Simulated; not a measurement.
Computed with DFT PBE, scalar-relativistic, plane waves, PAW. All cells share a 420 eV cutoff and Γ-centred k meshes spaced at most about 0.3 Å⁻¹ (about 0.25 or finer for metals, 2π included). No spin polarisation in the final relaxations.

Each of these unrelaxed guesses is relaxed in cell and atoms within its symmetry. A guess keeps its type if space group and coordination stay and the shape of the cell changes little (axis ratios within about 15 %, angles within 6°); the volume may change.

1. SnH5

```
CELL_PARAMETERS angstrom
3.08123 0.00000 0.00000
-1.54061 2.66842 0.00000
0.00000 0.00000 8.00756
ATOMIC_POSITIONS crystal
Sn 0.00000 0.00000 0.50000
H 0.50000 0.00000 0.00000
H 0.00000 0.50000 0.00000
H 0.50000 0.50000 0.00000
H 0.00000 0.00000 0.09067
H 0.00000 0.00000 0.90933
```

2. BaSn4Au

```
CELL_PARAMETERS angstrom
0.00000 4.23973 4.23973
4.23973 0.00000 4.23973
4.23973 4.23973 0.00000
ATOMIC_POSITIONS crystal
Ba 0.75000 0.75000 0.75000
Sn 0.37486 0.37486 0.87541
Sn 0.87541 0.37486 0.37486
Sn 0.37486 0.37486 0.37486
Sn 0.37486 0.87541 0.37486
Au 0.00000 0.00000 0.00000
```

3. SiGe2S

```
CELL_PARAMETERS angstrom
3.70979 0.00000 0.00000
0.00000 3.70979 0.00000
0.00000 0.00000 5.24644
ATOMIC_POSITIONS crystal
Si 0.50000 0.50000 0.00000
Ge 0.00000 0.00000 0.00000
Ge 0.50000 0.50000 0.50000
S 0.00000 0.00000 0.50000
```

4. SbAsF2

```
CELL_PARAMETERS angstrom
-2.24613 2.24613 4.45565
2.24613 -2.24613 4.45565
2.24613 2.24613 -4.45565
ATOMIC_POSITIONS crystal
Sb 0.00000 0.00000 0.00000
As 0.50000 0.50000 0.00000
F 0.75000 0.25000 0.50000
F 0.25000 0.75000 0.50000
```

Question: Which keep their type?

Answer: Guesses 2, 3 and 4 keep their type.

```json
{"guess": "1", "kept": "no", "start group": "P6/mmm", "end group": "P6/mmm", "V start (Å³/atom)": "11.0", "V end": "11.0", "b/a and c/a, end over start": "1.00, 1.16", "nearest neighbours start": "H 1/8, Sn 8", "nearest neighbours end": "H 1/4, Sn 2"}
{"guess": "2", "kept": "yes", "start group": "F-43m", "end group": "F-43m", "V start (Å³/atom)": "25.4", "V end": "29.8", "b/a and c/a, end over start": "1.00, 1.00", "nearest neighbours start": "Au 16, Ba 16, Sn 6", "nearest neighbours end": "Au 16, Ba 16, Sn 6"}
{"guess": "3", "kept": "yes", "start group": "P4/mmm", "end group": "P4/mmm", "V start (Å³/atom)": "18.1", "V end": "18.5", "b/a and c/a, end over start": "1.00, 1.01", "nearest neighbours start": "Ge 6, S 6, Si 6", "nearest neighbours end": "Ge 6, S 6, Si 6"}
{"guess": "4", "kept": "yes", "start group": "I4/mmm", "end group": "I4/mmm", "V start (Å³/atom)": "22.5", "V end": "15.9", "b/a and c/a, end over start": "1.00, 1.00", "nearest neighbours start": "As 12, F 12, Sb 12", "nearest neighbours end": "As 12, F 12, Sb 12"}
```

Neighbours count within 15 % of an atom's shortest distance; end groups are read at 0.02 Å (0.05 Å in metals).

Weakly bound directions are ill-defined at this level, which has no dispersion term (SnH5 P6/mmm). These runs have no spin–orbit coupling, which can matter for Au and Sb. A magnetic state wasn't ruled out in cells without spin, among them SnH5 P6/mmm. Cells relaxed within their symmetry can be saddle points.

In counts of neighbours, a slash parts the counts of unlike sites.

Timing: 4 of the runs behind this (PBE cell relaxation; inputs of 4 to 6 atoms) took 28 s to 2 min of wall time each, on one thread of Arm Neoverse V2. Launch command: `dft run input.yaml --threads 1 --pin off --max-ram 2560MiB --backend cpu --events-out ev --progress --plain --runs-dir out`. The hosts were shared with other jobs. The program was a development build.
